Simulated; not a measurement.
Theory: DFT PBE, scalar-relativistic, plane waves, PAW. Cutoff 420 eV, Γ-centred meshes of about 0.25 Å⁻¹ or finer for metals and 0.3 Å⁻¹ for insulators (2π included), Gaussian smearing. No spin polarisation.

Temperature and zero-point effects are left out.

Two relaxed structures of NaCa4Lu3:

A.

```yaml
crystal:
  lattice:
    - [-2.99878, 2.99878, 7.82780]
    - [2.99878, -2.99878, 7.82780]
    - [2.99878, 2.99878, -7.82780]
  atoms:
    - { symbol: Na, position: [0.00000, 0.00000, 0.00000] }
    - { symbol: Ca, position: [0.62623, 0.12623, 0.50000] }
    - { symbol: Ca, position: [0.12623, 0.62623, 0.50000] }
    - { symbol: Ca, position: [0.37377, 0.87377, 0.50000] }
    - { symbol: Ca, position: [0.87377, 0.37377, 0.50000] }
    - { symbol: Lu, position: [0.74247, 0.74247, 0.00000] }
    - { symbol: Lu, position: [0.25753, 0.25753, 0.00000] }
    - { symbol: Lu, position: [0.50000, 0.50000, 0.00000] }
```

B.

```yaml
crystal:
  lattice:
    - [3.60685, 0.00000, 0.00000]
    - [0.00000, 3.60685, 0.00000]
    - [0.00000, 0.00000, 22.00249]
  atoms:
    - { symbol: Na, position: [0.50000, 0.50000, 0.00000] }
    - { symbol: Ca, position: [0.00000, 0.00000, 0.86590] }
    - { symbol: Ca, position: [0.00000, 0.00000, 0.13410] }
    - { symbol: Ca, position: [0.00000, 0.00000, 0.37727] }
    - { symbol: Ca, position: [0.00000, 0.00000, 0.62273] }
    - { symbol: Lu, position: [0.50000, 0.50000, 0.25417] }
    - { symbol: Lu, position: [0.50000, 0.50000, 0.50000] }
    - { symbol: Lu, position: [0.50000, 0.50000, 0.74583] }
```

Question: Which would you expect to be lower, and how large is the difference?

Answer: B is lower, by 61 meV/atom. A has space group I4/mmm (No. 139), 35.2 Å³/atom and no gap on its mesh; B has space group P4/mmm (No. 123), 35.8 Å³/atom and no gap. Counting all near atoms (those within 1.25 times the shortest distance at each site; a plus sign parts nearer from farther groups; a slash parts the counts of unlike sites), A has Na 8+6, Ca 14, Lu 10+4/14 and B has Na 12, Ca 12, Lu 12. Even the lower one lies +0.17 eV/atom against the reference forms of the elements (uncorrected), so neither is stable at this level. In A, Na has 8 Ca at 3.59 Å and 6 Lu at 4.03–4.24 Å; around Ca lie 6 Lu at 3.51–3.64 Å, 2 Na at 3.59 Å, 2 Ca at 3.88–3.95 Å and 4 Ca at 4.24 Å; Lu on a site of symmetry 4mm has 8 Ca at 3.51–3.64 Å, 1 Lu at 3.80 Å, 1 Na at 4.03 Å and 4 Lu at 4.25 Å; 1 more site not described. In B, Na has 4 Na at 3.61 Å and 8 Ca at 3.90 Å; Ca on its first site has 4 Ca at 3.61 Å, 4 Lu at 3.67 Å and 4 Na at 3.90 Å; Lu on a site of symmetry 4mm is surrounded by 4 Lu at 3.61 Å and 8 Ca at 3.67–3.72 Å; 2 more sites not described. Both come from trial cells of a structure search.

A magnetic state wasn't ruled out in cells without spin, among them I4/mmm, P4/mmm. With atoms moved at random, B came back. A had no clear such test and can be a saddle point.

Wall times, where recorded: PBE phonon run, 9.6 min on 3 threads; PBE cell relaxation (2 runs, 8 atoms), 8.3 to 18 min each on one thread. They ran on Arm Neoverse V2. Launch command of the longest: `dft run input.yaml --threads 1 --pin off --max-ram 2560MiB --backend cpu --events-out ev --progress --plain --runs-dir out`. This isn't a like-for-like benchmark. The hosts were shared, so the times are rough. The program was a development build.
